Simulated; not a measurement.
## CaSe under compression: one row to predict

The cell was relaxed from a distorted copy of a database structure.

The calculation used an electronic-structure code, DFT PBE, scalar-relativistic, plane waves, PAW. Cutoff 420 eV, Γ-centred 8×8×8 mesh (2-atom cell), Gaussian smearing of 0.02 eV, no spin polarisation.

```
Ca Se
1.0
     0.00000    2.97869    2.97869
     2.97869    0.00000    2.97869
     2.97869    2.97869    0.00000
Ca Se
1 1
Direct
  0.50000 0.50000 0.50000
  0.00000 0.00000 0.00000
```

The cell was set to several volumes, with shape and atoms relaxed at each where symmetry leaves them free. Pressure is positive in compression, and energies count from the lowest row.

| row | V (Å³/atom) | P (GPa) | ΔE (meV/atom) | gap on mesh (eV) |
| --- | --- | --- | --- | --- |
| 1 | 23.257 | 7.98 | 71.0 | 1.74 |
| 2 | 24.050 | 5.50 | 37.8 | 1.84 |
| 3 | 24.843 | ? | ? | ? |
| 4 | 25.636 | 1.57 | 3.8 | 2.01 |
| 5 | 26.429 | 0.02 | 0.0 | 2.08 |
| 6 | 27.222 | -1.32 | 3.3 | 2.15 |
| 7 | 28.014 | -2.46 | 12.7 | 2.20 |
| 8 | 29.072 | -3.74 | 33.3 | 2.26 |

Question: Find B = −V·ΔP/ΔV from rows 4 and 6 and from rows 1 and 2, and from the two its slope B′ and its value B0 at zero pressure.

Answer: Rows 4 and 6 give −(25.636 + 27.222)/2 × (-1.32 − (1.57))/(27.222 − 25.636) = 48.2 GPa at a mean pressure of 0.12 GPa. Rows 1 and 2 give −(23.257 + 24.050)/2 × (5.50 − (7.98))/(24.050 − 23.257) = 74.0 GPa at a mean pressure of 6.74 GPa. So B′ = (74.0 − 48.2)/(6.74 − (0.12)) = 3.90 and B0 = 48.2 − 3.90 × (0.12) = 47.7 GPa. A third-order Birch–Murnaghan fit to all the energies gives B0 = 47.8 GPa and B′ = 4.1.

Question: Estimate the pressure and energy of row 3.

Answer: From row 5, V0 = 26.429 × (1 + (0.02)/47.7) = 26.440 Å³/atom. Murnaghan's form P = (B0/B′)·[(V0/V)^B′ − 1] gives (47.7/3.90) × [(26.440/24.843)^3.90 − 1] = 3.36 GPa; the computed pressure is 3.38 GPa, so the estimate is off by -0.02 GPa. The work of compression from row 4, with the mean of the two pressures, gives ΔE = 3.8 + (3.36 + 1.57)/2 × (25.636 − 24.843)/160.2 × 1000 = 16.0 meV/atom (1 eV/Å³ = 160.2 GPa); the computed value is 16.0 meV/atom.

Question: Fit the gap against pressure through the other rows and estimate it at the computed pressure of row 3.

Answer: Over the 7 rows the mean pressure is 1.0786 GPa and the mean gap is 2.040 eV. The sums of products of deviations are S_xx = 110 and S_xy = -4.902, so the slope is -4.902/110 = -0.04456 (r = -1.00, rms misfit 0.01 eV). At 3.38 GPa the line gives 2.040 + (-0.04456) × (3.38 − 1.0786) = 1.94 eV. The computed value is 1.93 eV, so the line is off by +0.01 eV, about as much as the largest miss among the fitted rows (0.01 eV).

Kohn–Sham gaps at this level usually fall short of measured ones. All volumes keep the k mesh of the relaxed cell. A later test with randomly moved atoms came back to the same energy, though modes that don't fit the test's cell weren't probed.

Wall times with 2 atoms in the input, where recorded: PBE single point (7 runs), 2.8 to 3.7 s each; PBE cell relaxation, 11 s. They ran on one thread of Intel Xeon at 2.5 GHz (Skylake/Cascade Lake). Launch command: `dft run input.yaml --threads 1 --pin off --max-ram 2560MiB --backend cpu --events-out ev --progress --plain --runs-dir out`. The times give a sense of scale, and aren't a controlled comparison. The hosts were shared with other jobs. The program was a development build.
